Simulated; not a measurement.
# EuF2 (fluorite): equation of state

One table from this session's results is given with a row withheld; the runs are named, their logs left out.

Program: an electronic-structure code. Level of theory: DFT PBE, scalar-relativistic, plane waves, PAW. These are calculated values, not measurements.

2 further runs of the same task are left out: 2 that didn't finish.

**The structure to begin with**

Symmetry: Fm-3m, No. 225, cubic system. The conventional cell has a = 5.878 Å, b = 5.878 Å, c = 5.878 Å, α = 90.00°, β = 90.00°, γ = 90.00°. Around Eu (site symmetry m-3m) lie 8 F at 2.55 Å. Around F (site symmetry -43m) lie 4 Eu at 2.55 Å.

Structure file:

```cif
data_structure
_symmetry_space_group_name_H-M 'Fm-3m'
_symmetry_Int_Tables_number 225
_cell_length_a 5.8778
_cell_length_b 5.8778
_cell_length_c 5.8778
_cell_angle_alpha 90.000
_cell_angle_beta 90.000
_cell_angle_gamma 90.000
_cell_volume 203.07
loop_
_atom_site_label
_atom_site_type_symbol
_atom_site_symmetry_multiplicity
_atom_site_Wyckoff_symbol
_atom_site_fract_x
_atom_site_fract_y
_atom_site_fract_z
_atom_site_occupancy
Eu1 Eu 4 a 0.00000 0.00000 0.00000 1
F1 F 8 c 0.25000 0.75000 0.75000 1
```

An earlier run at PBE left this cell at 16.922 Å³/atom and 0.00 GPa (10×10×10 mesh).

Volume factors to run: 0.980, 1.020, 0.960, 1.040, 1.070, 1.100, 0.945.

Set-up of the first run:

input.yaml reads:

```yaml
crystal:
  lattice:
    - [0.0, 2.9191635879, 2.9191635879]
    - [2.9191635879, 0.0, 2.9191635879]
    - [2.9191635879, 2.9191635879, 0.0]
  atoms:
    - { symbol: Eu, position: [0.0, 0.0, 0.0], spin: 7.43 }
    - { symbol: F, position: [0.25, 0.25, 0.25] }
    - { symbol: F, position: [0.75, 0.75, 0.75] }
basis:
  ecutwfc: 420
  ecutrho_ratio: 4
kpoints:
  mp_grid: { grid: [10, 10, 10] }
hamiltonian:
  xc: pbe
scf:
  occupations: { method: gaussian, width: 0.05 }
output:
  forces: true
  stress: true
  eigenvalues: true
  populations: true
magnetization:
  spin_polarized: true
```

Command:

```
> dft run input.yaml --threads 2 --pin off --max-ram 2662MiB --backend cpu --events-out ev --progress --plain --runs-dir out
```

Among the steps run: Scaling the volume by 0.980; Scaling the volume by 1.020; Scaling the volume by 0.960; At 1.040 of the relaxed volume; Scaling the volume by 1.070; Scaling the volume by 1.100; Scaling the volume by 0.945.

One table of the session follows, with a row left open; its other results are not shown here.

It belongs to the step «The fit». 

| volume (Å³/atom) | energy (meV/atom) | pressure (GPa) | moment of atom 1 (μB) |
| --- | --- | --- | --- |
| 15.992 | 11.67 | 4.22 | 6.72 |
| 16.245 | 5.95 | 2.94 | 6.73 |
| 16.584 | ? | ? | ? |
| 16.922 | 0.00 | 0.00 | 6.75 |
| 17.261 | 1.38 | -1.24 | 6.76 |
| 17.599 | 5.12 | -2.35 | 6.77 |
| 18.107 | 14.95 | -3.79 | 6.78 |
| 18.614 | 28.95 | -5.01 | 6.79 |

Estimate the missing values for volume (Å³/atom) = 16.584.

Worked estimate for «energy (meV/atom)». A straight line through the neighbours (16.245, 5.95) and (16.922, 0.00) gives 5.95 + (0.00 − 5.95) × (16.584 − 16.245) / (16.922 − 16.245) = 2.97; a parabola fitted to 4 rows on both sides gives 1.43.

**Answer.** energy (meV/atom): 1.43; pressure (GPa): 1.39; moment of atom 1 (μB): 6.74. In «energy (meV/atom)» the line misses by +1.54 and the parabola by 0.00.

To keep in mind: No U or exact exchange acts on the open f shell of Eu, so the metal found here may be the functional's error. Warnings in the runs' records: given moment on shells, stability check not made.

Run times: 8 of the runs behind this (inputs of 3 atoms) needed 4.8 to 20 s of wall time each (median 5.7 s), on 2 threads of AMD EPYC 7R43 (Zen 3). The hosts were shared, and the program was a development build.
